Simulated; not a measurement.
Rh vacancy in YbGe2Rh2

All numbers are calculated (PBEsol, no spin polarisation, no spin-orbit coupling; PAW set soft_2, 420 eV, k-mesh 3×3×3), not measured.

The relaxed host crystal (Kohn–Sham gap 0.03 eV on this mesh):

```
Yb Rh Ge
1.0
    -2.04359    2.04359    5.13772
     2.04359   -2.04359    5.13772
     2.04359    2.04359   -5.13772
Yb Rh Ge
1 2 2
Direct
  0.00000 0.00000 0.00000
  0.75000 0.25000 0.50000
  0.25000 0.75000 0.50000
  0.37710 0.37710 0.00000
  0.62290 0.62290 0.00000
```

Supercell of 25 atoms, rows of the matrix [[1,0,2],[1,-1,-1],[0,2,1]] times the cell vectors; Rh vacancy at (0.750, 0.250, 0.500) in fractions of the cell above. Atoms are relaxed at the host's cell, from a start shaken by 0.03 Å near the defect.

Distances from the empty Rh site (Å), by shell of the perfect crystal:

```csv
shell,perfect crystal,"relaxed, charge 0"
4 Ge,2.43,2.14
4 Rh,2.89,2.97
```

| charge | gap of the cell on the mesh (eV) |
| --- | --- |
| 0 | 0.00 |

Formation energy of the neutral defect: 1.84 eV, taking atoms from and to the elements' standard states (no corrections for gases), so it belongs to those chemical potentials alone.

Relaxed cell at charge 0:

```
YbGe2Rh2 V_Rh charge 0
1.0
     2.0436    6.1308   -5.1377
    -6.1308    2.0436    5.1377
     6.1308   -2.0436    5.1377
Yb Rh Ge
5 9 10
Direct
  0.9954 0.9991 0.9973
  0.2008 0.8028 0.3986
  0.6031 0.4015 0.2028
  0.3977 0.5973 0.8010
  0.7993 0.2002 0.6000
  0.4915 0.2460 0.7415
  0.8950 0.8465 0.5541
  0.7035 0.0585 0.1506
  0.1070 0.6495 0.9535
  0.0929 0.1454 0.4553
  0.2993 0.9501 0.8500
  0.7094 0.5485 0.6547
  0.5057 0.7619 0.2516
  0.8892 0.3448 0.0382
  0.4009 0.9870 0.1802
  0.5687 0.7365 0.5500
  0.0299 0.3808 0.3670
  0.7993 0.5770 0.9768
  0.1977 0.1788 0.7852
  0.3857 0.2501 0.4193
  0.5927 0.0149 0.8131
  0.0058 0.6199 0.6212
  0.7993 0.8233 0.2231
  0.2129 0.4332 0.0635
```

Caveats: 4f shell without a U, which puts 4f levels too near the Fermi level; small supercell, so energies and levels can be off by tenths of an eV; one random start near the defect, so other minima are possible.

Wall times, where recorded: PBEsol single point (25 atoms), 11 s; PBEsol cell relaxation (2 runs, 5 atoms), 11 to 16 s each; PBEsol relaxation (24 atoms), 2.8 min. They ran on 8 threads of Intel Xeon Platinum 8259CL (Skylake/Cascade Lake). Launch command: `dft run input.yaml --threads 8 --pin off --max-ram 14336MiB --backend cpu --events-out ev --progress --plain --runs-dir out`. This isn't a like-for-like benchmark. The machines were shared, so the times are rough. The program was a development build.
